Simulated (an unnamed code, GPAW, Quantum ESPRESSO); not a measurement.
## The valence band of HfO2 as photoemission sees it

Wanted: projected DOS of HfO2, weighted into photoemission and X-ray emission spectra, at several levels of theory.

Calculated with the unnamed code, Quantum ESPRESSO 7.5 and GPAW 26.7.0; DFT, PBEsol, plane-wave PAW, default files, scalar-relativistic, in the first sound run; inputs show where later runs differ.

## (1) The starting structure

The structure is tetragonal, space group P4_2/nmc (No. 137). Conventional cell: a = 3.558 Å, b = 3.558 Å, c = 5.172 Å, α = 90.00°, β = 90.00°, γ = 90.00°. Hf has 8 O at 2.05 to 2.37 Å nearest. O has 4 Hf at 2.05 to 2.37 Å nearest. Farther neighbours and most contacts between anions are not listed.

Structure file:

```cif
data_structure
_symmetry_space_group_name_H-M 'P4_2/nmc:1'
_symmetry_Int_Tables_number 137
_cell_length_a 3.5580
_cell_length_b 3.5580
_cell_length_c 5.1719
_cell_angle_alpha 90.000
_cell_angle_beta 90.000
_cell_angle_gamma 90.000
_cell_volume 65.47
loop_
_atom_site_label
_atom_site_type_symbol
_atom_site_symmetry_multiplicity
_atom_site_Wyckoff_symbol
_atom_site_fract_x
_atom_site_fract_y
_atom_site_fract_z
_atom_site_occupancy
Hf1 Hf 2 a 0.00000 0.00000 0.00000 1
O1 O 4 d 0.00000 0.50000 0.19721 1
```

## (2) The base run

The base run gives the projected DOS, from which the spectra are built. The DOS is taken on a denser mesh than the density.

input.yaml reads:

```yaml
crystal:
  lattice:
    - [3.55801933, 0.0, 0.0]
    - [0.0, 3.55801933, 0.0]
    - [0.0, 0.0, 5.17186121]
  atoms:
    - { symbol: Hf, position: [0.0, 0.0, 0.0] }
    - { symbol: Hf, position: [0.5, 0.5, 0.5] }
    - { symbol: O, position: [0.0, 0.5, 0.19720788] }
    - { symbol: O, position: [0.5, 0.0, 0.30279212] }
    - { symbol: O, position: [0.5, 0.0, 0.80279212] }
    - { symbol: O, position: [0.0, 0.5, 0.69720788] }
kpoints:
  mp_grid: { grid: [8, 8, 6] }
  band_path:
    path:
      - [[0.0, 0.0, 0.0], [0.0, 0.5, 0.0], [0.5, 0.5, 0.0], [0.0, 0.0, 0.0], [0.0, 0.0, 0.5], [0.0, 0.5, 0.5], [0.5, 0.5, 0.5], [0.0, 0.0, 0.5]]
      - [[0.0, 0.5, 0.0], [0.0, 0.5, 0.5]]
      - [[0.5, 0.5, 0.0], [0.5, 0.5, 0.5]]
    npoints: 10
scf:
  occupations: { method: fermi_dirac, width: 0.02 }
  n_extra_bands: 16
hamiltonian:
  xc: pbesol
  pseudopotentials: { kind: paw }
output:
  forces: true
  stress: true
  dos:
    projected: true
    de: 0.05
    e_range: [-36, 12]
    nscf_kmesh: { grid: [12, 12, 8] }
  fatbands: true
  write_density: true
  write_potential: true
  elf: true
  volumetric_format: npy
```

Run with:

```bash
> dft run input.yaml --threads 4 --pin off --max-ram 12288MiB --backend cpu --events-out ev --progress --plain --runs-dir out
```

Numbers of over 12 decimals in the logs are rounded to 6 here.

Output:

```text
scf.n_extra_bands = 16 over 38 filled bands (N_el = 76.0): the run solves 54 bands
Engine: dft, x86_64-unknown-linux-gnu
Pseudopotentials: kind: paw
Pseudopotential: Hf, paw, valence charge 26, recommended cutoff 420 eV (normal), Hf.paw
Pseudopotential: O, paw, valence charge 6, recommended cutoff 420 eV (normal), O.paw
Functional definition: PBEsol
  exchange = pbesol_x
  correlation = pbesol_c
Crystal: 6 atoms, lattice volume = 65.473 Å³
Basis set: ecut = 420 eV, 1277 PW (Γ), exchange–correlation on 48×48×72 points (8 copies of the dense FFT grid, shifted against one another)
Bands: 54, of which v1, the nominal top of the filled ones, is band 38 counted from 1 (37 counted from 0)
Symmetry: 16 space group operations
Space group: P42/nmc (ITA 137), of the structure as read, at distance tolerance 4.0e-5 Å
k-points: 60 of 384
Non-local potential: Hf, projectors of the file, l = 0: 3, l = 1: 2, l = 2: 2, l = 3: 3
Non-local potential: O, projectors of the file, l = 0: 2, l = 1: 2, l = 2: 1
PAW form: soft (Blöchl's): semilocal exchange-correlation on the pseudo side does not see the compensation charge
PAW frozen core: Hf, regenerated for the run's functional, and the local potential with it (the file was generated under x = pbe(κ = 0.804, μ = 0.219515), c = pbe(β = 0.066725))
PAW frozen core: O, regenerated for the run's functional, and the local potential with it (the file was generated under x = pbe(κ = 0.804, μ = 0.219515), c = pbe(β = 0.066725))
PAW one-centre angular grid: Hf, 590 points (default); XC on 64 Gauss nodes
PAW one-centre angular grid: O, 110 points (default); XC on 64 Gauss nodes
Initial density: superposition of atomic densities (neutral atoms: chi_scale 0, normalization atom), corrected by the library's trained network
Initial wavefunctions: pseudopotential atomic-orbital guess
Functional: x = pbesol(κ = 0.804, μ = 0.123457), c = pbesol(β = 0.046)
SCF iter   1: F=—  HF=-33450.345700 eV  |F-HF|=—  |Δ(HF+E_count)|=         —  Δρ=1.87e-2  dr2=1.82e-1  ethr=1.77e-3  ⟨swp⟩=6.0  Hψ=11257  notcnv=0  defer=77
preconditioner: auto → Resta (q_TF=auto, 2.797 Å⁻¹)  ε∞=4.4  [insulator: Δε(μ)=4.427 eV  Ē_g=21.211 eV  σ=0.020 eV  W_gap=1.00  n_scr=28 (ndim 8)  ℏωp=38.9 eV  f_vac=0.056  D(μ)=0.00/eV (n_scr^D=0)  ε∞_Penn≈4.4]
SCF iter   2: F=—  HF=-33450.299179 eV  |F-HF|=—  |Δ(HF+E_count)|=   4.65e-2  Δρ=3.38e-3  dr2=2.60e-3  ethr=2.39e-4  ⟨swp⟩=2.0  Hψ=5049  notcnv=0  defer=654
SCF iter   3: F=—  HF=-33450.299044 eV  |F-HF|=—  |Δ(HF+E_count)|=   1.35e-4  Δρ=1.64e-3  dr2=7.01e-4  ethr=3.42e-6  ⟨swp⟩=2.0  Hψ=4439  notcnv=0  defer=654
SCF iter   4: F=—  HF=-33450.299252 eV  |F-HF|=—  |Δ(HF+E_count)|=   2.09e-4  Δρ=6.16e-4  dr2=1.36e-4  ethr=9.23e-7  ⟨swp⟩=2.8  Hψ=5391  notcnv=0  defer=654
SCF iter   5: F=—  HF=-33450.299170 eV  |F-HF|=—  |Δ(HF+E_count)|=   8.22e-5  Δρ=1.22e-4  dr2=5.20e-6  ethr=1.80e-7  ⟨swp⟩=2.1  Hψ=4567  notcnv=0  defer=654
SCF iter   6: F=—  HF=-33450.298939 eV  |F-HF|=—  |Δ(HF+E_count)|=   2.31e-4  Δρ=1.77e-5  dr2=1.44e-7  ethr=6.84e-9  ⟨swp⟩=2.0  Hψ=4867  notcnv=0  defer=654
SCF iter   7: F=-33450.298939 eV  HF=-33450.298939 eV  |F-HF|=9.02e-10  |Δ(HF+E_count)|=   7.25e-9  Δρ=3.64e-6  dr2=8.94e-9  ethr=1.32e-10  ⟨swp⟩=13.7  Hψ=24572  notcnv=0
SCF 1 converged in 7 iterations: F = -33450.298939 eV  dr2 = 8.94e-9
  greatest PAW one-centre occupation: 0.999 electrons in one spin orbital (limit 2), on the Hf atom at site 1 (counted from 0), in its partial waves of l = 3
NSCF: frozen V_eff on 93 k-points
NSCF: frozen V_eff on 140 k-points
SCF converged after 7 iterations
Free energy (F): -33450.298939 eV
Harris-Foulkes:  -33450.298939 eV  (|F-HF|=9.02e-10)
Internal energy: -33450.298939 eV  (E = F + TS)
E sigma→0 (E₀):  -33450.298939 eV
Fermi energy:    17.391012 eV
--- Per-component energies (eV) ---
  E_band       = 90.361853
  E_kinetic    = 1545.388097
  E_local      = -11589.981620  (includes V_loc(G=0)·N_el)
  E_nonlocal   = -2280.911764
  E_hartree    = 5311.450372
  E_xc         = -887.708438
  E_vxc        = -907.305832  (∫ρ·V_xc dr)
  E_paw        = -14223.419975  (= ΣΔE_a)
  E_vpaw       = 2700.262910  (= ΣTr[D̂ρ^β])
  E_aug_tail   = 0.010050  (compensation charges beyond the density's cutoff)
  E_ewald      = -11327.768996
  E_core_change = 2.643335  (= ΣΔE_core)
  E_smearing   = -0.000000  (= −TS)
  E_closure    = -0.000000  (closes the sum)
  Σ components = -33450.298939   (vs F -33450.298939, Δ=0.00e0)
--- Forces (eV/Å), atoms counted from 1 ---
  atom   1  Hf     0.00000000     0.00000000     0.00000000
  atom   2  Hf     0.00000000     0.00000000     0.00000000
  atom   3  O      0.00000000     0.00000000     0.09173229
  atom   4  O      0.00000000     0.00000000    -0.09173229
  atom   5  O      0.00000000     0.00000000    -0.09173229
  atom   6  O      0.00000000     0.00000000     0.09173229
  max |Σ_I F_I| component: 2.78e-17 eV/Å
--- Stress (GPa, compression-positive) ---
        2.111997       0.000000       0.000000
        0.000000       2.111997       0.000000
        0.000000       0.000000       1.403573
  P = ⅓ Tr σ = 1.8759 GPa (18.759 kbar)
--- Band table (eV; the first three rows and the last of 60) ---
  k-point 0: bands = [... 34 lower, 14.3522, 14.9270, 14.9765, 14.9765, 19.6923, 19.7339, 20.9698, 21.2148, ... 12 higher]
  k-point 1: bands = [... 34 lower, 13.9501, 14.4976, 14.9947, 14.9947, 19.8165, 19.8472, 20.9756, 21.0933, ... 12 higher]
  k-point 2: bands = [... 34 lower, 14.2801, 14.2801, 15.0304, 15.0304, 20.0516, 20.2504, 20.7824, 20.9550, ... 12 higher]
  k-point 59: bands = [... 34 lower, 13.6055, 13.6055, 15.0335, 15.0335, 20.9992, 20.9992, 21.3118, 21.3118, ... 12 higher]
```

The job ended after 12 s (4 threads of Intel Xeon Platinum 8375C at 2.90GHz (Ice Lake), shared host; peak memory 0.79 GiB).

This step gave:

```yaml
free_energy: -33450.2989 eV
fermi_energy: 17.39 eV
symmetry_operations: 16
pressure: 1.876 GPa
gap_on_the_k_mesh: 4.645 eV
zero_of_energy: valence-band maximum
share_of_occupied_states_in_no_projected_shell: 0.0025 of the occupied states in the window
gap_on_the_path: 4.645 eV
least_direct_gap_on_the_path: 4.716 eV
valence_top_on_path: 0 eV
```

The electronic bands at the labelled points (eV, zero at the valence-band maximum; v1 is the highest filled band, c1 the lowest empty one):

```csv
point,v4,v3,v2,v1,c1,c2,c3,c4
Γ,-0.69,-0.12,-0.07,-0.07,4.64,4.69,5.92,6.17
halfway,-1.05,-0.76,-0.29,-0.05,5.12,5.52,5.62,6.15
X,-1.42,-1.42,-0.15,-0.15,5.08,5.08,6.13,6.13
halfway,-0.69,-0.69,-0.31,-0.31,5.55,5.55,5.84,5.84
M,-0.81,-0.81,-0.51,-0.51,5.71,5.71,6.12,6.12
halfway,-1.00,-0.32,-0.19,-0.03,5.59,5.63,5.80,5.84
Γ,-0.69,-0.12,-0.07,-0.07,4.64,4.69,5.92,6.17
halfway,-0.92,-0.92,-0.04,-0.04,4.87,4.98,5.91,5.93
Z,-0.63,-0.63,0.00,0.00,5.35,5.35,5.66,5.66
halfway,-1.46,-0.98,-0.77,-0.43,5.28,5.33,5.84,5.86
R,-1.39,-1.39,-0.95,-0.95,5.22,5.22,5.60,5.60
halfway,-1.08,-1.08,-0.70,-0.70,5.67,5.67,5.87,5.87
A,-1.44,-1.44,-0.01,-0.01,5.95,5.95,6.26,6.26
halfway,-1.28,-1.28,-0.50,-0.50,5.44,5.44,6.06,6.06
Z,-0.63,-0.63,0.00,0.00,5.35,5.35,5.66,5.66
jump to X,-1.42,-1.42,-0.15,-0.15,5.08,5.08,6.13,6.13
halfway,-1.64,-1.64,-0.53,-0.53,5.16,5.16,5.86,5.86
R,-1.39,-1.39,-0.95,-0.95,5.22,5.22,5.60,5.60
jump to M,-0.81,-0.81,-0.51,-0.51,5.71,5.71,6.12,6.12
halfway,-1.16,-1.16,-0.18,-0.18,5.84,5.84,6.19,6.19
A,-1.44,-1.44,-0.01,-0.01,5.95,5.95,6.26,6.26
```

Of the projections kept (Hf s, Hf d, Hf f, O s, O p, not projected), the largest for each band there; the rest of the weight can lie on other orbitals:

```csv
point,v4,v3,v2,v1,c1,c2,c3,c4
Γ,O p 0.80,O p 0.95,O p 0.98,O p 0.98,Hf d 0.68,Hf d 0.99,Hf d 0.56,Hf d 1.00
X,O p 0.87,O p 0.87,O p 0.94,O p 0.94,Hf d 0.89,Hf d 0.89,Hf d 0.81,Hf d 0.81
M,O p 0.82,O p 0.82,O p 0.86,O p 0.86,Hf d 0.61,Hf d 0.61,Hf d 0.97,Hf d 0.97
Γ,O p 0.80,O p 0.95,O p 0.98,O p 0.98,Hf d 0.68,Hf d 0.99,Hf d 0.56,Hf d 1.00
Z,O p 0.93,O p 0.93,O p 0.98,O p 0.98,Hf d 0.99,Hf d 0.99,Hf d 0.74,Hf d 0.74
R,O p 0.92,O p 0.92,O p 0.96,O p 0.96,Hf d 0.93,Hf d 0.93,Hf d 0.93,Hf d 0.93
```

The DOS has structure finer than the step of the table below, so its rows give means over 2 eV, whole bins alone (the curve runs from -30.7 to 14.3 eV). Peaks (eV: height): total -28.8: 46.2, -9.9: 153; Hf 4f -9.9: 152; O 2p -4.2: 5.08, -3.7: 5.77, -1.0: 6.51, -0.4: 6.64; Hf 5d 5.5: 8.05, 5.9: 10.4, 7.5: 4.93, 9.1: 3.62; Hf 6s -16.8: 0.389, 7.5: 0.438, 10.6: 0.528, 14.0: 0.861.

* holds the states left over by the projection beside any projected weight of its own. Table of DOS by E, zero at the valence-band maximum; means over each step; 7 of 8 lines; values in states/eV/cell:

```csv
E (eV),total,Hf 4f,O 2p,Hf 5d,Hf 6s,Hf 6p*,O 2s
-28,4.33,0,0.0878,0.0140,0.00675,0,0.0306
-26,0,0,0,0,0,0,0
-24,0,0,0,0,0,0,0
-22,0,0,0,0,0,0,0
-20,0,0,0,0,0,0,0
-18,0.347,9.4e-4,0.00198,0.00947,0.0940,0.00831,0.232
-16,3.65,0.0234,0.0150,0.455,0.127,0.111,2.92
-14,0,0,0,0,0,0,0
-12,0,0,0,0,0,0,0
-10,14.0,13.9,0.0544,0.00825,0.00301,0.00169,0.0160
-8,0,0,0,0,0,0,0
-6,0.296,0.00110,0.193,0.0749,0.0219,0.00203,0.00252
-4,4.68,0.0205,3.41,1.02,0.131,0.0632,0.0411
-2,4.18,0.0216,3.51,0.448,0.0556,0.0815,0.0573
0,2.85,0.0125,2.59,0.170,0.0135,0.0416,0.0193
2,0,0,0,0,0,0,0
4,0.0556,0,0.00662,0.0448,0.00331,5.9e-4,2.6e-4
6,3.97,7.2e-4,0.468,3.32,0.0675,0.0682,0.0451
8,3.13,5.5e-4,0.343,1.96,0.169,0.272,0.382
10,3.65,7.2e-4,0.845,2.07,0.274,0.369,0.0915
12,1.22,2.0e-4,0.104,0.129,0.290,0.670,0.0220
```

This run's widths, added to any smearing of the DOS itself: Gaussian 0.3 eV, Lorentzian 0.2 eV plus 0.05 an eV of depth. Table of intensity by binding energy, zero at the valence-band maximum; values in % of the maximum within 13 eV:

```csv
binding energy (eV),21.2 eV,150 eV,250 eV,1486.7 eV,5414.7 eV
0,40.8,2.17,0.748,0.350,0.679
2,65.3,3.17,1.14,0.734,1.95
4,88.3,3.60,1.40,1.31,4.13
6,5.53,1.09,0.950,0.953,1.23
8,1.05,3.68,3.64,3.65,3.79
10,-,96.0,96.0,96.0,96.0
12,-,3.18,3.14,3.15,3.39
14,-,1.11,0.960,0.978,1.50
16,-,4.25,2.31,2.38,7.13
18,-,0.779,0.493,0.528,1.58
20,-,0.253,0.194,0.240,0.887
22,-,0.161,0.130,0.204,1.12
24,-,0.140,0.110,0.254,1.97
26,-,0.195,0.139,0.535,5.18
28,-,0.839,0.540,3.01,32.0
30,-,0.660,0.425,2.34,24.8
```

Maxima picked by a test of local sharpness, so broad peaks and shoulders can be missing; peaks within 0.45 eV of a curve's cut are left out. Valence peaks, by row:

```csv
photon energy (eV),binding energy (eV),height (% of the maximum within 13 eV),main shell,its share (%)
21.2,4.203,90.66,O 2p,63.77
21.2,1.003,100,O 2p,85
21.2,0.453,94.77,O 2p,90.41
150,16.05,4.29,O 2s,87.87
150,9.903,100,Hf 4f,99.83
250,9.903,100,Hf 4f,99.94
1487,28.9,6.026,Hf 5p,98.45
1487,9.903,100,Hf 4f,99.94
5415,28.9,64.45,Hf 5p,99.63
5415,16.1,7.244,O 2s,68.8
5415,9.903,100,Hf 4f,99.7
5415,4.253,4.436,Hf 5d,78.85
```

The intensity has structure finer than the step of the table below, so its rows give means over 2 eV, whole bins alone (the curve runs from -30.7 to 1.42 eV). Peaks (eV: height): Hf L-beta5 -16.1: 33.5, -3.6: 100.0; O K -3.8: 71.1, -0.9: 99.9; O K, E along x -3.7: 74.3, -1.0: 99.1; O K, E along y -3.7: 74.3, -1.0: 99.1; O K, E along z -4.0: 65.5, -0.6: 107.

Shapes are the site's partial DOS without matrix elements, which overweights lines from ligand s bands. The intensity by emission energy less the core level's binding energy, zero at the valence-band maximum; means over each step; values in % of the unpolarised maximum:

```csv
emission energy less the core level's binding energy (eV),Hf L-beta5,O K,"O K, E along x","O K, E along y","O K, E along z"
-28,4.20,0.967,1.03,1.03,0.837
-26,4.58,0.187,0.198,0.198,0.165
-24,5.70,0.0917,0.0951,0.0951,0.0849
-22,8.26,0.0768,0.0785,0.0785,0.0733
-20,13.8,0.0854,0.0864,0.0864,0.0833
-18,24.8,0.167,0.167,0.167,0.167
-16,32.5,0.317,0.311,0.311,0.328
-14,25.2,0.188,0.189,0.189,0.188
-12,19.6,0.304,0.308,0.308,0.296
-10,21.8,1.23,1.27,1.27,1.17
-8,33.9,0.952,0.958,0.958,0.941
-6,64.1,8.27,8.13,8.13,8.54
-4,96.0,60.4,61.4,61.4,58.5
-2,87.0,71.6,73.5,73.5,68.0
0,55.5,52.1,48.8,48.8,58.8
```

Shapes are the site's partial DOS without matrix elements, which overweights lines from ligand s bands. Emission peaks, by row:

```csv
line,energy (eV),height (%)
Hf L-beta5,-16.1,33.48
Hf L-beta5,-3.553,100
O K,-3.753,71.16
O K,-0.803,100
"O K, E along x",-3.703,74.37
"O K, E along x",-1.003,99.15
"O K, E along y",-3.703,74.37
"O K, E along y",-1.003,99.15
"O K, E along z",-4.003,65.56
"O K, E along z",-0.603,107.4
```

Valence density in the ac plane at fractional y = 0.000, with atoms of Hf and O within 0.2 Å of it. It is the smooth field of the valence electrons, not physical close to the nuclei.

Values in e/Å³, 20 rows by 14 columns, each cell a mean:
```
26 19  9  2  1  1  1  1  1  1  1  3 10 21
13  9  4  1  1  1  2  3  2  1  1  2  5 10
 4  3  1  1  1  3  5  6  4  2  1  1  2  3
 1  1  0  1  1  3  6  7  6  3  1  0  0  1
 0  0  0  0  1  3  5  6  5  2  1  0  0  0
 0  0  0  0  1  1  3  3  2  1  0  0  0  0
 0  0  0  0  0  1  1  1  1  0  0  0  0  0
 0  0  0  0  0  0  0  0  0  0  0  0  0  0
 0  0  0  0  0  0  0  0  0  0  0  0  0  0
 0  0  0  0  0  0  0  0  0  0  0  0  0  0
 0  0  0  0  0  1  1  1  1  0  0  0  0  0
 0  0  0  0  1  1  2  3  2  1  0  0  0  0
 0  0  0  0  1  2  5  6  4  2  1  0  0  0
 0  0  0  0  1  3  6  7  6  3  1  0  0  0
 0  0  0  0  1  3  5  6  5  2  1  0  0  0
 0  0  0  0  1  1  3  3  2  1  1  0  0  0
 2  2  1  0  0  1  1  1  1  1  0  1  1  2
10  8  4  1  0  0  0  0  0  0  0  1  4  8
24 17  8  2  0  0  0  0  0  0  1  3  9 19
33 24 11  3  1  0  0  0  0  0  1  4 13 26
```
Columns run along a (3.6 Å), rows up along c (5.2 Å). Atoms in or near the plane, at fractional coordinates: Hf at (0.00, 0.00), O at (0.50, 0.30), O at (0.50, 0.80).

Electrostatic potential energy in the ac plane at fractional y = 0.000, with atoms of Hf and O within 0.2 Å of it. With pseudopotentials it is smooth inside the atoms' cores, unlike the true potential.

Ten even steps from '0' (-29 eV) to '9' (20 eV), each cell a mean:
```
11137888886311
01257643477421
23577300147643
66787200038876
88898300148988
99999632479999
99999988899999
99999999999999
99999999999999
99999999999999
99999988899999
99999743579999
99998410159999
99997200038999
88998300148988
67788632478877
34578988898753
01257999987421
11147899986311
21036899986201
```
Columns run along a (3.6 Å; values clipped at the 3rd and 97th percentile), rows up along c (5.2 Å). Atoms in or near the plane, at fractional coordinates: Hf at (0.00, 0.00), O at (0.50, 0.30), O at (0.50, 0.80).

ELF in the ac plane at fractional y = 0.000, with atoms of Hf and O within 0.2 Å of it. It is the smooth field of the valence electrons, not physical close to the nuclei.

Ten even steps from '_' (0.01) to '@' (0.85), each cell a mean:
```
@@@@@@++::++##%%##==::**@@@@
@@@@##--==%%@@@@@@%%--==##@@
##**--::##@@%%**%%@@**::==**
::....==%%@@**--**@@%%--....
____..==%%@@##**%%@@%%--____
____..==##@@@@@@@@@@##--____
______::++##%%%%%%##==..____
________..::--==--::..______
____________......__________
________..::------::..______
____..--++##%%%%%%##++::____
____..++%%@@@@@@@@@@##==..__
____::**%%@@##**%%@@%%++::__
____::**@@%%++--**@@%%++..__
____..++@@@@##**%%@@%%==..__
....__::##@@@@@@@@@@**......
**++--..--**%%%%%%**::..--++
@@@@##--..::--==--....==%%@@
@@@@@@**..__......__::##@@@@
@@@@@@**....::--::..::##@@@@
```
Columns run along a (3.6 Å), rows up along c (5.2 Å). Atoms in or near the plane, at fractional coordinates: Hf at (0.00, 0.00), O at (0.50, 0.30), O at (0.50, 0.80).

Recipe: projected DOS times atomic cross section and asymmetry factor (unpolarised light, 54.7° from the beam), occupied states only, Fermi edge at 300 K, a Lorentzian width of 0.2 eV growing by 0.05 eV per eV of binding energy, and a resolution of 0.3 eV. Curves are cut 10 eV under the photon energy, above any shell that the free atom's threshold puts out of reach, or at the lower edge of the window: 8.9 eV at 21.2 eV, 30.7 eV at 150 eV, 30.7 eV at 250 eV, 30.7 eV at 1486.7 eV and 30.7 eV at 5414.7 eV. A star in tables and legends marks shells that hold the states left over by the projection (0.2 % of the filled ones), a stand-in for orbitals that the files don't project on. Matrix elements of the solid and inelastic losses aren't modelled, nor non-dipole terms, which matter above 3 keV.

Share of each shell in the spectrum's area (%), by photon energy:

```csv
shell,21.2 eV,150 eV,250 eV,1486.7 eV,5414.7 eV
Hf 5p,0.0,2.4,1.8,10.5,52.4
Hf 5d,22.2,0.2,0.2,1.8,4.1
Hf 4f,0.0,80.4,91.3,84.5,39.1
O 2s,0.0,5.7,3.2,2.6,3.7
O 2p,77.7,11.3,3.6,0.5,0.2
```

Cross sections used, in Mb an electron:

```csv
shell,21.2 eV,150 eV,250 eV,1486.7 eV,5414.7 eV
Hf 5p,-,0.038,0.021,0.0023,2.1e-4
Hf 5d,4.4,0.0071,0.0046,1.0e-3,4.1e-5
Hf 4f,-,0.50,0.41,0.0073,6.2e-5
O 2s,-,0.15,0.059,9.4e-4,2.4e-5
O 2p,2.7,0.098,0.023,6.3e-5,4.6e-7
```

At this level the gap is 4.64 eV on the path.

(Continued in part 2 of 8.)

[Logs are printed without paths, hosts, clocks, repeated set-up lines and the standing remarks that a program may print on its own settings, such as how far it seeks lower states.]

[Hosts, paths, dates, database ids (printed as entryN), source tags and the programs' standing remarks are cut or masked in the printed files.]

[Maps of the electrostatic potential energy from the unnamed code leave out the sawtooth potential of an applied field or a dipole correction, so their vacuum need not be flat; work functions include it.]

[Peak lists hold at most the 14 tallest peaks of each spectrum; further lines can be left out.]
